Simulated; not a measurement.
# BaCeO3: the cost of one run

Method: DFT PBE, scalar-relativistic, plane waves, PAW.

5 further runs of the same task are left out: 1 that didn't finish, 4 set aside as unsound or not needed.

### 1 The structure to begin with

Symmetry: Pm-3m, No. 221, cubic system. The conventional cell has a = 4.377 Å, b = 4.377 Å, c = 4.377 Å, α = 90.00°, β = 90.00°, γ = 90.00°. Ba (site symmetry m-3m) is surrounded by 12 O at 3.10 Å. Ce (site symmetry m-3m) is surrounded by 6 O at 2.19 Å. Around O (site symmetry 4/mmm) lie 2 Ce at 2.19 Å and 4 Ba at 3.10 Å.

Structure file:

```
CELL_PARAMETERS angstrom
4.37700 0.00000 0.00000
0.00000 4.37700 0.00000
0.00000 0.00000 4.37700
ATOMIC_POSITIONS crystal
Ba 0.00000 0.00000 0.00000
Ce 0.50000 0.50000 0.50000
O 0.00000 0.50000 0.50000
O 0.50000 0.50000 0.00000
O 0.50000 0.00000 0.50000
```

The cell is the measured one, not relaxed. At PBE, an earlier run found 7.89 GPa for this cell of 16.771 Å³/atom (6×6×6 mesh), gap on the mesh 2.39 eV. The cell is compressed at this level.

### 2 Bands on a fine mesh

Contents of input.yaml:

```yaml
crystal:
  lattice:
    - [4.3769977271, 0.0, 0.0]
    - [0.0, 4.3769977271, 0.0]
    - [0.0, 0.0, 4.3769977271]
  atoms:
    - { symbol: Ba, position: [0.0, 0.0, 0.0] }
    - { symbol: Ce, position: [0.5, 0.5, 0.5] }
    - { symbol: O, position: [0.0, 0.5, 0.5] }
    - { symbol: O, position: [0.5, 0.5, 0.0] }
    - { symbol: O, position: [0.5, 0.0, 0.5] }
basis:
  ecutwfc: 420
  ecutrho_ratio: 4
kpoints:
  mp_grid: { grid: [6, 6, 6] }
hamiltonian:
  xc: pbe
scf:
  occupations: { method: gaussian, width: 0.05 }
output:
  forces: true
  stress: true
  eigenvalues: true
  eigenstates:
    nscf_kmesh: { grid: [10, 10, 10] }
    de_dk: true
    e_range: [-2.5, 4.885932481489]
  write_density: true
  write_potential: true
  elf: true
  volumetric_format: npy
```

Command:

```console
> dft run input.yaml --threads 8 --pin off --max-ram 15360MiB --backend cpu --events-out ev --progress --plain --runs-dir out
```

Q: Estimate wall time and peak memory on 8 threads of Arm Neoverse V2, shared host.

About 1.3 s, with a peak of 0.48 GiB.
